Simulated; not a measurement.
## LaHg: pressure against volume ratio

All results are calculated. Plane-wave density functional theory, PAW datasets, Gaussian smearing 0.05 eV: equation of state, the given cell scaled in volume with shape and atoms relaxed at each volume.

The cell before it is scaled or strained (space group Fd-3m, No. 227):
```
CELL_PARAMETERS angstrom
0.00000 3.72670 3.72670
3.72670 0.00000 3.72670
3.72670 3.72670 0.00000
ATOMIC_POSITIONS crystal
La 0.75000 0.75000 0.75000
La 0.50000 0.50000 0.50000
Hg 0.00000 0.00000 0.00000
Hg 0.25000 0.25000 0.25000
```

Settings of every row: paw set soft_2; functional PBEsol; spin treatment none; moment partition spheres; spin axis none; wave cutoff 420 eV; k mesh 8x8x8; symmetry use detected.

Atom hubbard u: 0 on all atoms.

Limits: some atoms lie unusually close (a squeezed, shaken or made-up cell); no spin-orbit coupling, which can matter with elements this heavy.

| row | volume ratio | V (Å³/atom) | pressure (GPa) | energy above given cell (meV per atom) |
| --- | --- | --- | --- | --- |
| 1 | 0.96 | 24.844 | 2.606 | 8.27 |
| 2 | 0.98 | 25.362 | 1.234 | 2 |
| 3 | 1 | 25.879 | ? | ? |
| 4 | 1.02 | 26.397 | -1.099 | 1.82 |
| 5 | 1.04 | 26.915 | -2.065 | 7.01 |

Question: what pressure should row 3 give?

Worked fit of pressure. Take u = (V_r/V)^(2/3) − 1 with V_r = 25.88 Å³ an atom, which is twice the finite (Eulerian) strain; such expansions in the strain, on which the Birch-Murnaghan equation of state is built, carry the rest volume and the bulk modulus. The shown rows have u = 0.02761, 0.01357, -0.0131, -0.0258. Least squares give pressure = −0.0007 + 87.044 × u + 269.4 × u² GPa; a straight line predicts inner rows, each left out in turn, worse (root mean square 0.11 against 0.01 GPa). The rows lie off it by -0.002, 0.004, -0.004, 0.002. The pressure vanishes at u = 0.0000, or V = 25.88 Å³ an atom, and there the bulk modulus with shape and atoms relaxed is B = −V dP/dV = (2/3)(1 + u) dP/du = 58 GPa. The withheld row has u = 3e-05, so the fit gives −0.0007 + 87.044 × (3e-05) + 269.4 × (3e-05)² = 0.002 GPa.

The calculation gave -0.001 GPa. The fit lies 0.003 GPa (300 % of the value, 0.064 % of the column's range) above it; its largest miss of a shown row is 0.004 GPa.

The other values of row 3: energy above given cell 0 meV per atom.

Timing: 5 of the runs behind this (PBEsol single point; inputs of 4 atoms) took 3.8 to 18 s of wall time each (median 4 s), on 4 threads of Arm Neoverse N1. Launch command: `dft run input.yaml --threads 4 --pin off --max-ram 4096MiB --backend cpu --events-out ev --progress --plain --runs-dir out`. The hosts were shared, so the times are rough. The program was a development build.
